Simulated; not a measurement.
Theory: DFT PBE, scalar-relativistic, plane waves, PAW. Settings: cutoff 420 eV, Γ-centred meshes spaced at most about 0.3 Å⁻¹, and about 0.25 Å⁻¹ or finer for metals (2π included), Gaussian smearing. Spin is collinear.

These are static total energies at zero pressure.

Task: Which of these relaxed structures of MnH₄ is the lowest in energy?
1.
(parallel moments up to 3.1 μB)
```
CELL_PARAMETERS angstrom
4.72444 0.00000 0.00000
0.00000 4.72444 0.00000
0.00000 0.00000 2.70413
ATOMIC_POSITIONS crystal
Mn 0.50000 0.50000 0.00000
H 0.09188 0.50000 0.00000
H 0.90812 0.50000 0.00000
H 0.50000 0.09188 0.00000
H 0.50000 0.90812 0.00000
```

2.
(parallel moments up to 1.8 μB)
```
CELL_PARAMETERS angstrom
2.23551 -1.29168 0.00000
2.23551 1.29168 0.00000
-0.78263 0.00000 8.57827
ATOMIC_POSITIONS crystal
Mn 0.00000 0.00000 0.00000
H 0.64724 0.64724 0.88967
H 0.06972 0.06972 0.52743
H 0.93028 0.93028 0.47257
H 0.35276 0.35276 0.11033
```

3.
(parallel moments up to 2.4 μB)
```
CELL_PARAMETERS angstrom
-2.00793 2.00793 2.00793
2.00793 -2.00793 2.00793
2.00793 2.00793 -2.00793
ATOMIC_POSITIONS crystal
Mn 0.00000 0.00000 0.00000
H 0.00000 0.00000 0.50000
H 0.50000 0.00000 0.00000
H 0.50000 0.50000 0.50000
H 0.00000 0.50000 0.00000
```

4.
(parallel moments up to 1.1 μB)
```
CELL_PARAMETERS angstrom
1.32111 -2.18130 0.00000
1.32111 2.18130 0.00000
0.00000 0.00000 6.32457
ATOMIC_POSITIONS crystal
Mn 0.00000 0.00000 0.00000
H 0.16664 0.16664 0.74654
H 0.83336 0.83336 0.74654
H 0.83336 0.83336 0.25346
H 0.16664 0.16664 0.25346
```

5.
(parallel moments up to 1.4 μB)
```
CELL_PARAMETERS angstrom
2.42759 0.00000 0.00000
-1.21380 2.10236 0.00000
0.00000 0.00000 8.68410
ATOMIC_POSITIONS crystal
Mn 0.00000 0.00000 0.00000
H 0.33333 0.66667 0.88088
H 0.33333 0.66667 0.49996
H 0.66667 0.33333 0.11912
H 0.66667 0.33333 0.50004
```

Result: 2. The next of these, cell 4, lies 254 meV/atom higher. Forms: cell 2 C2/m; cell 4 Cmmm; cell 5 P-3m1; cell 3 Im-3m; cell 1 P4/mmm. Counting H atoms around Mn (those within 1.25 times the shortest such distance or 1.15 times the sum of covalent radii): cell 2 has Mn 6; cell 4 has Mn 4; cell 5 has Mn 6; cell 3 has Mn 8; cell 1 has Mn 4. Cell 2 holds H–H pairs as short as in free H₂ molecules (shortest 0.75 Å); cell 4 holds H–H pairs (shortest 0.88 Å); cell 1 holds H–H pairs (shortest 0.87 Å) (bonds between like non-metal atoms; other contacts aren't counted). All come from invented guesses. Even the lowest of the cells shown lies +0.07 eV/atom against the elements.

The k mesh leaves some 4 meV/atom of noise in the energy of each metallic cell. No dispersion correction is applied, so the spacing and binding between layers, chains or molecules are poorly described (C2/m, Cmmm, P-3m1), and this can change margins and order among such cells. With hydrogen, zero-point motion can shift such differences by 10 meV/atom or more. Another magnetic order may lie lower. Cells relaxed within their symmetry can be saddle points. Some structure types and database cells were kept out of the candidates from the start, so a known form may be missing.
